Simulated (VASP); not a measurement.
# KBr: convergence, self-consistent run

KBr, I4mm (no. 107), 2 atoms in the cell. MS2; PAW potentials Br, K_sv (PBE set). VASP 6.6.1. The cell is changed on purpose: last atom moved by 0.04 Å along z, cell strained by +1.0% along z.

Wanted: energy within 2 meV/atom; forces within 0.01 eV/Å.

What the run is for: forces.

POSCAR:
```
KBr
1.0
    0.0000000000      3.3000000000      3.3330000000
    3.3000000000      0.0000000000      3.3330000000
    3.3000000000      3.3000000000      0.0000000000
Br K
1 1
Direct
    0.5000000000      0.5000000000      0.5000000000
    0.0060606100      0.0060606100     -0.0060606100
```

The series start from Plane-wave cutoff (eV): 340; k-point mesh: 6 × 6 × 6; Bands in all (NBANDS): 18; Electronic algorithm: ALGO=Normal; Support grid and gradient cutoff: ADDGRID=False GGA_COMPAT=False. Each series keeps the choices made before it, and each single choice may use up half of a tolerance.

## Plane-wave cutoff (eV)

| Plane-wave cutoff (eV) | Energy less reference (meV/atom) | Forces, largest deviation (eV/Å) | SCF iterations | Time (s) |
|---|---|---|---|---|
| 210 | -5.8 | 0.001 | 20 | 23 |
| 260 | -2.0 | 0.001 | 30 | 75 |
| 300 | -1.6 | 0.002 | 31 | 78 |
| 340 | -0.3 | 0.001 | 36 | 94 |
| 390 | 0.6 | 0.001 | 40 | 129 |
| 460 | 0.6 | 0.001 | 36 | 143 |
| 550 | 0.2 | 0.001 | 30 | 121 |
| 650 (reference) | 0.0 | 0.000 | 37 | 225 |

Chosen: 340, the loosest value from which every tighter one stays within half of the tolerance.

## k-point mesh

| k-point mesh | Energy less reference (meV/atom) | Forces, largest deviation (eV/Å) | SCF iterations | Time (s) |
|---|---|---|---|---|
| 2 × 2 × 2 | 44.4 | 0.006 | 29 | 20 |
| 3 × 3 × 3 | 2.1 | 0.001 | 33 | 27 |
| 4 × 4 × 4 | 0.2 | 0.001 | 32 | 41 |
| 5 × 5 × 5 | 0.0 | 0.001 | 35 | 58 |
| 6 × 6 × 6 | 0.0 | 0.001 | 36 | 94 |
| 7 × 7 × 7 | 0.0 | 0.001 | 38 | 120 |
| 9 × 9 × 9 | 0.0 | 0.002 | 33 | 185 |
| 11 × 11 × 11 (reference) | 0.0 | 0.000 | 28 | 282 |

Chosen: 4 × 4 × 4.

## Bands in all (NBANDS)

| Bands in all (NBANDS) | Energy less reference (meV/atom) | Forces, largest deviation (eV/Å) | SCF iterations | Time (s) |
|---|---|---|---|---|
| 9 | 0.0 | 0.000 | 30 | 25 |
| 10 | 0.0 | 0.000 | 28 | 25 |
| 12 | 0.0 | 0.000 | 33 | 33 |
| 14 | 0.0 | 0.000 | 27 | 30 |
| 18 | 0.0 | 0.000 | 32 | 41 |
| 28 (reference) | 0.0 | 0.000 | 35 | 62 |

Chosen: 9.

## Electronic algorithm

| Electronic algorithm | Energy less reference (meV/atom) | Forces, largest deviation (eV/Å) | SCF iterations | Time (s) |
|---|---|---|---|---|
| ALGO=Normal | 0.0 | 0.000 | 30 | 25 |
| ALGO=Fast | 0.0 | 0.000 | 28 | 32 |
| ALGO=VeryFast | 0.0 | 0.001 | 38 | 41 |
| ALGO=All ISEARCH=1 | 0.0 | 0.000 | 26 | 33 |
| ALGO=All ISEARCH=0 | 0.0 | 0.000 | 26 | 33 |
| ALGO=Damped TIME=0.4 | no result | no result | 120 | 103 |
| ALGO=Damped TIME=0.1 | no result | no result | 120 | 98 |

Chosen: ALGO=Normal; no other choice that stays within half of the tolerance saves 30 % of the time.

## Support grid and gradient cutoff

| Support grid and gradient cutoff | Energy less reference (meV/atom) | Forces, largest deviation (eV/Å) | SCF iterations | Time (s) |
|---|---|---|---|---|
| ADDGRID=False GGA_COMPAT=False | 0.0 | 0.000 | 30 | 25 |
| ADDGRID=True GGA_COMPAT=False | 0.0 | 0.000 | 30 | 34 |
| ADDGRID=False GGA_COMPAT=True | 0.0 | 0.000 | 30 | 30 |

Chosen: ADDGRID=False GGA_COMPAT=False.

## All choices together

| Input | Energy less reference (meV/atom) | Forces, largest deviation (eV/Å) |
|---|---|---|
| the program's defaults (naive) | -1.5 | 0.002 |
| chosen settings | -0.1 | 0.000 |
| reference settings throughout | 0.0 | 0.000 |

The tolerance is met.

Values of the reference run: Forces: 0, 0, 0.04528, 0, 0, -0.04528 eV/Å.

## The input

INCAR:
```
ADDGRID = False
ALGO = Normal
EDIFF = 1E-6
EFERMI = MIDGAP
ENCUT = 340
GGA_COMPAT = False
ISIF = 2
ISMEAR = 0
LASPH = True
LCHARG = False
LMIXTAU = True
LREAL = False
LWAVE = False
METAGGA = MS2
NBANDS = 9
NELM = 120
PREC = Accurate
SIGMA = 0.03
```

KPOINTS:
```
Automatic mesh
0
Gamma
  4 4 4
  0 0 0
```

Commands:
```
cat potpaw_PBE.64/Br/POTCAR potpaw_PBE.64/K_sv/POTCAR > POTCAR
mpirun -np 1 vasp_std > vasp.out
```

The naive input happens to agree within the tolerance here, in 4.1 s.

The chosen input took VASP 6.6.1 25 s on 1 core (Intel Xeon 6975P-C (Granite Rapids)), a shared host.

## An input that fails: damping step far too long

The electronic loop stops at its limit of 86 steps.

Changes against the starting input:
```
- ALGO = Normal
- NELM = 120
+ ALGO = Damped
+ NELM = 86
+ TIME = 4.0
```
